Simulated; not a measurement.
**6 guesses for In₃GaAs₄ and where they end**

Computed with DFT PBE, scalar-relativistic, plane waves, PAW. All cells share a 420 eV cutoff and Γ-centred k meshes spaced about 0.3 Å⁻¹ or finer (0.25 for metals, 2π included). No spin polarisation in the final relaxations.

Each guess was relaxed in cell and atoms at zero pressure, within the symmetry of its start. These are static total energies at zero pressure. Coordination counts As atoms around Ga and In (those within 1.25 times the shortest such distance or 1.15 times the sum of covalent radii, 1.27 where that leaves under three).

```tsv
guess	made from	start group	V start (Å³/atom)	end group	V end (Å³/atom)	coordination at the end	gap on mesh (eV)	E over the lowest end (meV/atom)
1	a cell proposed by chemical analogy	R3m	26.5	R3m	28.1	In 4, Ga 4	0	13
2	MnZn3S4 type	P3m1	26.1	?	?	?	?	?
3	a cell proposed by chemical analogy	P-43m	26.5	P-43m	28.1	In 4, Ga 4	0	6
4	Cd4Te3Se type	Pmm2	28.1	Pmm2	28.0	In 4, Ga 4	0	4
5	a cell proposed by chemical analogy	I-42m	26.5	I-42m	28.0	In 4, Ga 4	0	0
6	a cell proposed by chemical analogy	P-4m2	26.5	P-4m2	28.1	In 4, Ga 4	0	8
```

Guess 2 as it starts:

```
In Ga As
1.0
     4.19056    0.00000    0.00000
    -2.09528    3.62913    0.00000
     0.00000    0.00000   13.74944
In Ga As
3 1 4
Direct
  0.00000 0.00000 0.74948
  0.33333 0.66667 0.99704
  0.33333 0.66667 0.50248
  0.00000 0.00000 0.24801
  0.00000 0.00000 0.05881
  0.00000 0.00000 0.56355
  0.33333 0.66667 0.31740
  0.33333 0.66667 0.81123
```

Problem. Predict the end of this guess and its energy over the lowest end.

Solution. It ends in In and Ga ordered on wurtzite sites, space group P3m1 (No. 156), with a = 4.288 Å, c = 14.137 Å, 28.1 Å³/atom and no gap; its coordination is In 4, Ga 4. It lies 23 meV/atom over the lowest end, above guess 1 and so the highest of the set. Counting As atoms around Ga and In, this end and the lowest (guess 5) both have In 4, Ga 4.

```
In Ga As
1.0
     4.28797    0.00000    0.00000
    -2.14398    3.71349    0.00000
     0.00000    0.00000   14.13680
In Ga As
3 1 4
Direct
  0.00000 0.00000 0.74933
  0.33333 0.66667 0.00539
  0.33333 0.66667 0.49312
  0.00000 0.00000 0.24914
  0.00000 0.00000 0.07206
  0.00000 0.00000 0.56005
  0.33333 0.66667 0.30283
  0.33333 0.66667 0.81609
```

The zero of energy is the elements' standard structures at the same level; no fitted shifts are applied.

Problem. Is the lowest end bound against the elements?

Solution. Yes: its formation energy is −0.26 eV/atom. A negative formation energy is needed for stability but isn't enough: competing phases decide.

The zero gap of I-42m, P-43m, P-4m2, R3m, P3m1 may come from the functional, which often closes small gaps. The reference form of As is held partly by dispersion forces, which this level lacks. With atoms moved at random, I-42m and P-43m came back. Without a clear test, and held by symmetry: Pmm2, P-4m2, R3m and P3m1. A lower structure may well exist outside this small set. Some types were kept out of the candidates beforehand, so the set may lack a known form.

All six ends keep fourfold In and Ga at almost the same volume, so the energy differences reflect how the cations are arranged and how the layers stack, not a change in bonding. The P3m1 end probably pays twice. Wurtzite stacking is usually disfavoured in weakly ionic arsenides, and gathering Ga into complete layers forces its shorter bonds to fit an In-rich lateral lattice. The coordinates show this as Ga–As bonds stretched within the layer relative to the one along the axis. Arrangements that disperse Ga can relax this mismatch more easily, which may favour I-42m.

The lowest few ends are so close that they suggest a disordered zincblende alloy at growth temperatures, as is known for this system, rather than strong long-range order. The zero gaps conflict with the known direct-gap semiconducting character of InGaAs; PBE probably puts the cation-s conduction edge too low against the As-p valence states. Binding against the elements mostly reflects ordinary III–V bond formation and doesn't show resistance to separation into InAs and GaAs.

Time and hardware: 12 of the runs behind this (PBE cell relaxation; inputs of 8 atoms) took 32 s to 9 min of wall time each (median 2.5 min), on 1 to 4 threads of Arm Neoverse V1. Launch command of the longest: `dft run input.yaml --threads 1 --pin off --max-ram 2560MiB --backend cpu --events-out ev --progress --plain --runs-dir out`. The hosts were shared, and the program was a development build.
